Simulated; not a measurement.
Level of theory: DFT PBE, scalar-relativistic, plane waves, PAW. Settings: cutoff 420 eV, Γ-centred meshes spaced at most about 0.3 Å⁻¹, and about 0.25 Å⁻¹ or finer for metals (2π included), Gaussian smearing. No spin polarisation.

Each guess is relaxed in cell and atoms at zero pressure, on a coarse mesh first where it starts far from rest and then on a converged one. The steps can't lower the symmetry of the start, but it can rise. Energies are static (0 K, no zero-point motion).

Two unrelaxed guesses for La₂SbAs₃:

A.

```xyz
6
Lattice="3.0674 1.7710 4.8989 -3.0674 1.7710 4.8989 0.0000 -3.5419 4.8989" Properties=species:S:1:pos:R:3 pbc="T T T"
La    0.0000    0.0000    9.1624
La    0.0000    0.0000    5.5341
Sb    0.0000    0.0000    0.0000
As   -1.5337    0.8855    2.4494
As    1.5337    0.8855    2.4494
As    0.0000   -1.7710    2.4494
```

B.

```xyz
6
Lattice="4.5298 0.0000 0.0000 -2.2649 3.9229 0.0000 0.0000 0.0000 9.0724" Properties=species:S:1:pos:R:3 pbc="T T T"
La    2.2649    1.3076    2.1561
La    2.2649    1.3076    6.9164
Sb    0.0000    0.0000    0.0000
As    0.0000    0.0000    4.5362
As    0.0000    2.6153    0.0000
As    0.0000    2.6153    4.5362
```

Problem. Do they relax into the same structure? If not, which is lower?

Solution. No. B ends lower, by 267 meV/atom. A: R-3m at 26.6 Å³/atom → R-3m at 25.0 Å³/atom; B: P-6m2 at 26.9 Å³/atom → P-6m2 at 26.3 Å³/atom. The shortest distance is 2.92 Å (As–As) in the end of A and 2.72 Å (Sb–As and As–As) in the end of B. End of A. Conventional cell: a = 5.838 Å, c = 15.237 Å. Around La lie 6 As at 3.41 Å, 3 Sb at 3.46 Å, 4 La at 3.52–3.71 Å and 3 As at 3.72 Å; Sb is surrounded by 6 As at 3.05 Å and 6 La at 3.46 Å; As is surrounded by 4 As at 2.92 Å, 2 Sb at 3.05 Å, 4 La at 3.41 Å and 2 La at 3.72 Å. End of B. Conventional cell: a = 4.709 Å, c = 8.207 Å. La is surrounded by 9 As at 3.34–3.48 Å, 3 Sb at 3.48 Å and 1 La at 3.87 Å; Sb is surrounded by 3 As at 2.72 Å and 6 La at 3.48 Å; As on its first site is surrounded by 3 As at 2.72 Å and 6 La at 3.34 Å; 2 more sites not described.

Ends held by symmetry can be saddle points. Spin–orbit coupling, which can matter for Sb, is left out.
